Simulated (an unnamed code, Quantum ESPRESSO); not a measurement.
# Tuning the work function of Fe(100), part 2 of 8

Aim: how a monolayer of each of several elements shifts the work function of Fe(100).

Quantum ESPRESSO 7.5; plane-wave DFT, PBE, GBRV ultrasoft pseudopotentials; geometry by the unnamed code with PAW datasets.

So far. Step 2 (Geometry from the unnamed code, clean face): The relaxation lowers the energy by 4 meV an atom. Held were the atoms numbered 1, 2 and 3; the forces quoted are those on the free ones.

### 3. Self-consistent run, clean face

The effective screening medium with bc1 puts vacuum on both sides and removes the images along the normal. The slab must sit about z = 0, symmetry is kept, and the .esm1 file holds the planar potential.

Level of this step: plane-wave DFT, PBE, GBRV ultrasoft pseudopotentials (Quantum ESPRESSO 7.5).

Contents of clean.esm.in:

```
&control
  prefix = 'clean.esm'
  outdir = './out'
  pseudo_dir = './pseudo'
  calculation = 'scf'
  tprnfor = .true.
/
&system
  ibrav = 0
  nat = 5
  ntyp = 1
  ecutwfc = 40
  ecutrho = 200
  occupations = 'smearing'
  smearing = 'mv'
  degauss = 0.02
  assume_isolated = 'esm'
  esm_bc = 'bc1'
  nspin = 2
  starting_magnetization(1) = 0.42
/
&electrons
  conv_thr = 1e-07
  mixing_beta = 0.4
  electron_maxstep = 120
  mixing_mode = 'local-TF'
/
ATOMIC_SPECIES
  Fe  55.8450  fe_pbe_v1.5.uspp.F.UPF
CELL_PARAMETERS angstrom
  2.87000000000000 0.00000000000000 0.00000000000000
  0.00000000000000 2.87000000000000 0.00000000000000
  0.00000000000000 0.00000000000000 21.74000000000000
ATOMIC_POSITIONS crystal
  Fe  0.000000000000 0.000000000000 -0.130132879102
  Fe  0.500000000000 0.500000000000 -0.064125519402
  Fe  0.000000000000 0.000000000000 0.001881840298
  Fe  0.500000000000 0.500000000000 0.068037320128
  Fe  -0.000000000000 0.000000000000 0.130132879102
K_POINTS automatic
  8 8 1 0 0 0
```

The run is started by

```bash
> OMP_NUM_THREADS=1 mpirun -n 4 pw.x -nk 4 -in clean.esm.in > clean.esm.out
```

Output:

```text
Program PWSCF v.7.5 starts
[citation notice left out]

     Parallel version (MPI & OpenMP), running on       4 processor cores
     Number of MPI processes:                 4
     Threads/MPI process:                     1

     MPI processes distributed on     1 nodes
[...]
Current dimensions of program PWSCF are:
     Max number of different atomic species (ntypx) = 10
     Max number of k-points (npk) =  40000
     Max angular momentum in pseudopotentials (lmaxx) =  4
     Message from routine setup:
     using ibrav=0 with symmetry is DISCOURAGED, use correct ibrav instead

     K-points division:     npool     =       4
     Subspace diagonalization in iterative solution of the eigenvalue problem:
     a serial algorithm will be used

     G-vector sticks info
     --------------------
     sticks:   dense  smooth     PW     G-vecs:    dense   smooth      PW
     Sum         481     373    121                57817    41305    7453

     Using Slab Decomposition

     bravais-lattice index     =            0
     lattice parameter (alat)  =       5.4235  a.u.
     unit-cell volume          =    1208.4256 (a.u.)^3
     number of atoms/cell      =            5
     number of atomic types    =            1
     number of electrons       =        80.00
     number of Kohn-Sham states=           48
     kinetic-energy cutoff     =      40.0000  Ry
     charge density cutoff     =     200.0000  Ry
     scf convergence threshold =      1.0E-07
     mixing beta               =       0.4000
     number of iterations used =            8  local-TF  mixing
     Exchange-correlation=  SLA  PW   PBX  PBC
                           (   1   4   3   4   0   0   0)

     Effective Screening Medium Method
     =================================
     Boundary Conditions: Vacuum-Slab-Vacuum
     total charge in unit cell        =   0.0000
     grid points for fit at edges     =        4

     celldm(1)=   5.423514  celldm(2)=   0.000000  celldm(3)=   0.000000
     celldm(4)=   0.000000  celldm(5)=   0.000000  celldm(6)=   0.000000

     crystal axes: (cart. coord. in units of alat)
               a(1) = (   1.000000   0.000000   0.000000 )
               a(2) = (   0.000000   1.000000   0.000000 )
               a(3) = (   0.000000   0.000000   7.574913 )

     reciprocal axes: (cart. coord. in units 2 pi/alat)
               b(1) = (  1.000000  0.000000  0.000000 )
               b(2) = (  0.000000  1.000000  0.000000 )
               b(3) = (  0.000000  0.000000  0.132015 )

     PseudoPot. # 1 for Fe read from file:
     ./pseudo/fe_pbe_v1.5.uspp.F.UPF
     Pseudo is Ultrasoft + core correction, Zval = 16.0
     Generated by new atomic code, or converted to UPF format
     Using radial grid of  861 points,  6 beta functions with:
                l(1) =   0
                l(2) =   0
                l(3) =   1
                l(4) =   1
                l(5) =   2
                l(6) =   2
     Q(r) pseudized with  8 coefficients,  rinner =    1.000   1.000   1.000
                                                       1.000   1.000

     atomic species   valence    mass     pseudopotential
     Fe               16.00    55.84500     Fe( 1.00)

     Starting magnetic structure
     atomic species   magnetization
     Fe              0.420

      8 Sym. Ops. (no inversion) found

   Cartesian axes

     site n.     atom                  positions (alat units)
         1        Fe     tau(   1) = (   0.0000000   0.0000000  -0.9857452  )
         2        Fe     tau(   2) = (   0.5000000   0.5000000  -0.4857452  )
         3        Fe     tau(   3) = (   0.0000000   0.0000000   0.0142548  )
         4        Fe     tau(   4) = (   0.5000000   0.5000000   0.5153768  )
         5        Fe     tau(   5) = (   0.0000000   0.0000000   0.9857452  )

     number of k points=    15  Marzari-Vanderbilt smearing, width (Ry)=  0.0200
                       cart. coord. in units 2pi/alat
        k(    1) = (   0.0000000   0.0000000   0.0000000), wk =   0.0156250
        k(    2) = (   0.0000000   0.1250000   0.0000000), wk =   0.0625000
        k(    3) = (   0.0000000   0.2500000   0.0000000), wk =   0.0625000
        k(    4) = (   0.0000000   0.3750000   0.0000000), wk =   0.0625000
        k(    5) = (   0.0000000  -0.5000000   0.0000000), wk =   0.0312500
        k(    6) = (   0.1250000   0.1250000   0.0000000), wk =   0.0625000
        k(    7) = (   0.1250000   0.2500000   0.0000000), wk =   0.1250000
        k(    8) = (   0.1250000   0.3750000   0.0000000), wk =   0.1250000
        k(    9) = (   0.1250000  -0.5000000   0.0000000), wk =   0.0625000
        k(   10) = (   0.2500000   0.2500000   0.0000000), wk =   0.0625000
[...]
k(   15) = (  -0.5000000  -0.5000000   0.0000000), wk =   0.0156250

     Dense  grid:    57817 G-vectors     FFT dimensions: (  25,  25, 192)

     Smooth grid:    41305 G-vectors     FFT dimensions: (  24,  24, 180)

     Check: negative core charge=   -0.000032
     Generating pointlists ...
     new r_m :   0.3503 (alat units)  1.9000 (a.u.) for type    1

     Initial potential from superposition of free atoms

     starting charge      75.0000, renormalised to      80.0000

     negative rho (up, down):  3.681E-04 1.504E-04
     Starting wfcs are   65 randomized atomic wfcs

     Self-consistent Calculation

     iteration #  1     ecut=    40.00 Ry     beta= 0.40
     Davidson diagonalization with overlap
     ethr =  1.00E-02,  avg # of iterations =  5.0

     negative rho (up, down):  9.763E-03 8.929E-03

     total energy              =   -1250.61512553 Ry
     estimated scf accuracy    <      11.67992915 Ry

     total magnetization       =    15.79 Bohr mag/cell
     absolute magnetization    =    16.18 Bohr mag/cell

     iteration #  2     ecut=    40.00 Ry     beta= 0.40
[...]
negative rho (up, down):  1.984E-02 2.565E-02

[...]
total energy              =   -1249.27046398 Ry
     estimated scf accuracy    <       4.48321748 Ry

     total magnetization       =    15.43 Bohr mag/cell
     absolute magnetization    =    15.84 Bohr mag/cell

     iteration #  3     ecut=    40.00 Ry     beta= 0.40
[...]
iteration # 22     ecut=    40.00 Ry     beta= 0.40
[...]
negative rho (up, down):  3.939E-04 8.481E-04

[...]
total energy              =   -1251.54908873 Ry
     estimated scf accuracy    <       0.00000811 Ry

     total magnetization       =    13.61 Bohr mag/cell
     absolute magnetization    =    14.23 Bohr mag/cell

     iteration # 23     ecut=    40.00 Ry     beta= 0.40
[...]
c_bands:  1 eigenvalues not converged
[...]
negative rho (up, down):  3.958E-04 8.500E-04

[...]
total energy              =   -1251.54908097 Ry
     estimated scf accuracy    <       0.00000816 Ry

     total magnetization       =    13.61 Bohr mag/cell
     absolute magnetization    =    14.23 Bohr mag/cell

     iteration # 24     ecut=    40.00 Ry     beta= 0.40
[...]
c_bands:  1 eigenvalues not converged
[...]
negative rho (up, down):  3.916E-04 8.480E-04

[...]
total energy              =   -1251.54908919 Ry
     estimated scf accuracy    <       0.00000533 Ry

     total magnetization       =    13.61 Bohr mag/cell
     absolute magnetization    =    14.23 Bohr mag/cell

     iteration # 25     ecut=    40.00 Ry     beta= 0.40
[...]
negative rho (up, down):  3.817E-04 8.375E-04

[...]
total energy              =   -1251.54909568 Ry
     estimated scf accuracy    <       0.00000044 Ry

     total magnetization       =    13.61 Bohr mag/cell
     absolute magnetization    =    14.23 Bohr mag/cell

     iteration # 26     ecut=    40.00 Ry     beta= 0.40
[...]
c_bands:  1 eigenvalues not converged
     c_bands:  1 eigenvalues not converged
[...]
negative rho (up, down):  3.746E-04 8.298E-04

[...]
total energy              =   -1251.54911060 Ry
     estimated scf accuracy    <       0.00000104 Ry

     total magnetization       =    13.61 Bohr mag/cell
     absolute magnetization    =    14.23 Bohr mag/cell

     iteration # 27     ecut=    40.00 Ry     beta= 0.40
[...]
negative rho (up, down):  3.748E-04 8.302E-04

[...]
total energy              =   -1251.54911044 Ry
     estimated scf accuracy    <       0.00000011 Ry

     total magnetization       =    13.61 Bohr mag/cell
     absolute magnetization    =    14.23 Bohr mag/cell

     iteration # 28     ecut=    40.00 Ry     beta= 0.40
[...]
negative rho (up, down):  3.780E-04 8.323E-04

     Magnetic moment per site  (integrated on atomic sphere of radius R)
     atom   1 (R=0.350)  charge= 14.1629  magn=  3.0000
     atom   2 (R=0.350)  charge= 14.3206  magn=  2.4779
     atom   3 (R=0.350)  charge= 14.3098  magn=  2.6189
     atom   4 (R=0.350)  charge= 14.3506  magn=  2.4202
     atom   5 (R=0.350)  charge= 14.1934  magn=  2.9740

[...]
End of self-consistent calculation

 ------ SPIN UP ------------

          k = 0.0000 0.0000 0.0000 (  5219 PWs)   bands (ev):

   -92.7654 -92.7154 -92.1624 -91.9888 -91.9230 -58.9287 -58.9134 -58.7200
   -58.7200 -58.6594 -58.6594 -58.2359 -58.1987 -58.1987 -58.0059 -58.0059
   -57.9849 -57.9370 -57.9370 -57.8985 -11.8168 -10.3449  -8.6263  -8.5388
    -8.4713  -8.1381  -8.0393  -7.1474  -6.5090  -6.5090  -6.4752  -6.4752
    -6.3489  -6.1643  -6.1643  -6.1020  -6.0774  -5.9531  -5.8372  -5.5333
    -5.3281  -5.3281  -5.3243  -4.8457  -4.7348  -4.4444  -4.4444  -4.2253

          k = 0.0000 0.1250 0.0000 (  5213 PWs)   bands (ev):

   -92.7646 -92.7146 -92.1606 -91.9890 -91.9231 -58.9288 -58.9139 -58.7283
   -58.7185 -58.6679 -58.6574 -58.2394 -58.2102 -58.1933 -58.0111 -58.0077
   -57.9833 -57.9412 -57.9393 -57.8961 -11.5139 -10.0841  -8.4863  -8.4333
    -8.3323  -8.1046  -7.8889  -7.1280  -6.6802  -6.6061  -6.5848  -6.5676
    -6.4748  -6.4228  -6.3112  -5.8601  -5.8443  -5.8181  -5.7666  -5.5718
    -5.3637  -5.2803  -5.0144  -4.8856  -4.8801  -4.6656  -4.3009  -4.2455

          k = 0.0000 0.2500 0.0000 (  5179 PWs)   bands (ev):

   -92.7627 -92.7125 -92.1562 -91.9895 -91.9235 -58.9290 -58.9152 -58.7482
   -58.7149 -58.6881 -58.6525 -58.2499 -58.2345 -58.1789 -58.0248 -58.0130
   -57.9839 -57.9516 -57.9396 -57.8910 -10.6637  -9.4372  -8.3464  -8.2262
    -8.1358  -7.9620  -7.3866  -6.9717  -6.9029  -6.7738  -6.7478  -6.6944
    -6.5754  -6.5297  -6.3689  -5.9740  -5.7708  -5.6167  -5.5431  -5.3285
    -5.2980  -5.2183  -5.1128  -4.9194  -4.8518  -4.7776  -4.2319  -4.1028

          k = 0.0000 0.3750 0.0000 (  5153 PWs)   bands (ev):

   -92.7609 -92.7104 -92.1517 -91.9901 -91.9239 -58.9294 -58.9167 -58.7679
   -58.7114 -58.7080 -58.6475 -58.2628 -58.2557 -58.1618 -58.0441 -58.0211
   -57.9764 -57.9619 -57.9441 -57.8852  -9.5079  -8.9159  -8.4044  -8.1547
    -8.0680  -7.4945  -7.2349  -7.1111  -6.9167  -6.8231  -6.8079  -6.6728
    -6.5979  -6.0880  -6.0026  -5.9342  -5.7534  -5.7327  -5.4758  -5.3072
    -5.2520  -5.1209  -4.9623  -4.7134  -4.6899  -4.2367  -4.0959  -4.0442

          k = 0.0000-0.5000 0.0000 (  5150 PWs)   bands (ev):

   -92.7601 -92.7096 -92.1497 -91.9904 -91.9240 -58.9297 -58.9173 -58.7760
   -58.7161 -58.7099 -58.6454 -58.2686 -58.2639 -58.1535 -58.0534 -58.0258
   -57.9659 -57.9650 -57.9534 -57.8823  -8.8303  -8.6630  -8.6091  -8.1493
    -8.0519  -7.3287  -7.1987  -7.0854  -6.9587  -6.8757  -6.7497  -6.7388
    -6.5574  -6.1639  -6.0126  -5.7261  -5.6346  -5.5842  -5.5284  -5.2270
    -5.1941  -4.9664  -4.6190  -4.0921  -3.9912  -3.9574  -3.8800  -3.7573

          k = 0.1250 0.1250 0.0000 (  5201 PWs)   bands (ev):

   -92.7638 -92.7138 -92.1590 -91.9890 -91.9232 -58.9285 -58.9140 -58.7276
   -58.7263 -58.6676 -58.6647 -58.2414 -58.2096 -58.2009 -58.0159 -58.0115
   -57.9812 -57.9442 -57.9405 -57.8951 -11.2177  -9.8217  -8.3095  -8.3023
    -8.2191  -7.9042  -7.9033  -7.1929  -6.8731  -6.7905  -6.6197  -6.5724
    -6.5384  -6.4553  -6.3788  -6.1126  -5.7570  -5.7046  -5.5998  -5.5928
    -5.2284  -5.2131  -5.0663  -5.0153  -4.7442  -4.4478  -4.4086  -4.3826

[...]
the Fermi energy is    -3.8658 ev

!    total energy              =   -1251.54909578 Ry
     estimated scf accuracy    <       0.00000009 Ry
     smearing contrib. (-TS)   =       0.00178843 Ry
     internal energy E=F+TS    =   -1251.55088420 Ry

     The total energy is F=E-TS. E is the sum of the following terms:
     one-electron contribution =   11499.49340156 Ry
     hartree contribution      =   -5766.84341624 Ry
     xc contribution           =    -146.03446730 Ry
     ewald contribution        =   -6838.16640223 Ry

     total magnetization       =    13.61 Bohr mag/cell
     absolute magnetization    =    14.23 Bohr mag/cell

     convergence has been achieved in  28 iterations

     negative rho (up, down):  3.780E-04 8.323E-04

     Forces acting on atoms (cartesian axes, Ry/au):

     atom    1 type  1   force =     0.00000000    0.00000000    0.01736265
     atom    2 type  1   force =     0.00000000    0.00000000   -0.01765651
     atom    3 type  1   force =     0.00000000    0.00000000   -0.00293407
     atom    4 type  1   force =     0.00000000    0.00000000    0.00363333
     atom    5 type  1   force =     0.00000000    0.00000000    0.00116234

     Total force =     0.025226     Total SCF correction =     0.002866
     SCF correction compared to forces is large: reduce conv_thr to get better values

[...]
=------------------------------------------------------------------------------=
   JOB DONE.
=------------------------------------------------------------------------------=
[...]
```

Read from the output:

| Item | Value |
| --- | --- |
| free energy | -17028.1929 eV |
| Fermi energy | -3.866 eV |
| magnetization | 13.61 μB |
| absolute magnetization | 14.23 μB |
| site moments | 3, 2.478, 2.619, 2.420, 2.974 μB |
| vacuum line at the lower end of the cell, over the Fermi level | 3.868 eV |
| vacuum line at the upper end of the cell, over the Fermi level | 3.864 eV |

The potential energy, planar mean oscillates, so the rows of the table below give means over windows of 1.47 Å about each position, cut where the curve ends. Its maxima inside the range that stand out by 2 % of the span (Å: eV): -2.1: -5.70, -0.7: -5.50, 0.8: -5.53, 2.1: -7.02. Its minima: -2.8: -16.9, -1.4: -16.8, 0.0: -16.7, 1.5: -17.0, 2.8: -17.0.

Electrostatic potential energy of an electron; zero at the Fermi level. The potential energy, planar mean by z; means over each step:

```csv
z (Å),"potential energy, planar mean (eV)"
-10.13,3.87
-8.66,3.87
-7.19,3.87
-5.72,3.81
-4.25,2.15
-2.78,-10.7
-1.31,-11.1
0.16,-11.1
1.63,-11.6
3.10,-9.47
4.57,3.04
6.04,3.84
7.51,3.86
8.98,3.86
10.45,3.86
```

The vacuum levels are read from the outermost 0.7 Å of the cell on either side.

The run needed 28 iterations to bring the estimated error under 1e-07 Ry; the largest force on any atom, held or free, is 0.45 eV/Å. The cell keeps a moment of 13.6 μB.

Inside the slab this potential holds the local part of the pseudopotentials, which can be repulsive at the nuclei; only its value in the vacuum has a meaning of its own.

[end of part 2 of 8]

[Logs are printed without paths, hosts, clocks, repeated set-up lines and the standing remarks that a program may print on its own settings, such as how far it seeks lower states.]

[Hosts, paths, dates, database ids (printed as entryN), source tags and the programs' standing remarks are cut or masked in the printed files.]

[Maps of the electrostatic potential energy from the unnamed code leave out the sawtooth potential of an applied field or a dipole correction, so their vacuum need not be flat; planar profiles and work functions include it.]
